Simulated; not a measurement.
What a trial cell of Ta₃Si₂ relaxes into

Computed with an electronic-structure code, DFT PBE, scalar-relativistic, plane waves, PAW. Cutoff 420 eV, Γ-centred k mesh, Gaussian smearing, no spin polarisation in the final step.

Ta₃Si₂ was placed on the sites of a reported Mg3P2 cell (Pn-3m, No. 224), with Si in place of P, Ta in place of Mg, at a guessed volume.

```xyz
10
Lattice="5.6789 0.0000 0.0000 0.0000 5.6789 0.0000 0.0000 0.0000 5.6789" Properties=species:S:1:pos:R:3 pbc="T T T"
Ta    0.0000    2.8394    2.8394
Ta    0.0000    2.8394    0.0000
Ta    2.8394    0.0000    2.8394
Ta    0.0000    0.0000    2.8394
Ta    2.8394    0.0000    0.0000
Ta    2.8394    2.8394    0.0000
Si    1.4197    1.4197    1.4197
Si    1.4197    4.2591    4.2591
Si    4.2591    4.2591    1.4197
Si    4.2591    1.4197    4.2591
```

Cell and atoms relax at zero pressure; the relaxation can't lower the symmetry of the start. After a coarse first stage the cell is made exact in the group found at 0.06 Å.

Energies over the elements count from the elements' standard structures at the same level, with no empirical corrections.

(1) Which crystal results?

(2) What are its volume, energy, density and gap?

## Answers

(1) It keeps Pn-3m (No. 224). Conventional cell: a = 5.927 Å. Ta is coordinated by 4 Si at 2.57 Å and 4 Ta at 2.96 Å; Si is coordinated by 6 Ta at 2.57 Å.

Space group Pn-3m:1 (No. 224). a = 5.927 Å, b = 5.927 Å, c = 5.927 Å, α = 90.00°, β = 90.00°, γ = 90.00°
| atom | site | symmetry | x | y | z |
| --- | --- | --- | --- | --- | --- |
| Ta | 6d | -42.m | 0.0000 | 0.5000 | 0.5000 |
| Si | 4b | .-3m | 0.2500 | 0.2500 | 0.2500 |

(2) The volume per atom is 20.82 Å³, the density is 9.55 g/cm³ and the energy over the elements is 0.38 eV/atom. The gap on the 6×6×6 mesh is 0 eV (a metal).

The final run used a 6×6×6 mesh on its 10-atom cell and 0.10 eV smearing. The k mesh leaves about 4 meV/atom of noise in metals. Spin–orbit coupling is left out. Symmetry constrained the relaxation, so the result can be a saddle point.

Cost: 3 runs of about 2.4 core-minutes in all, on Arm Neoverse V1 (shared hosts).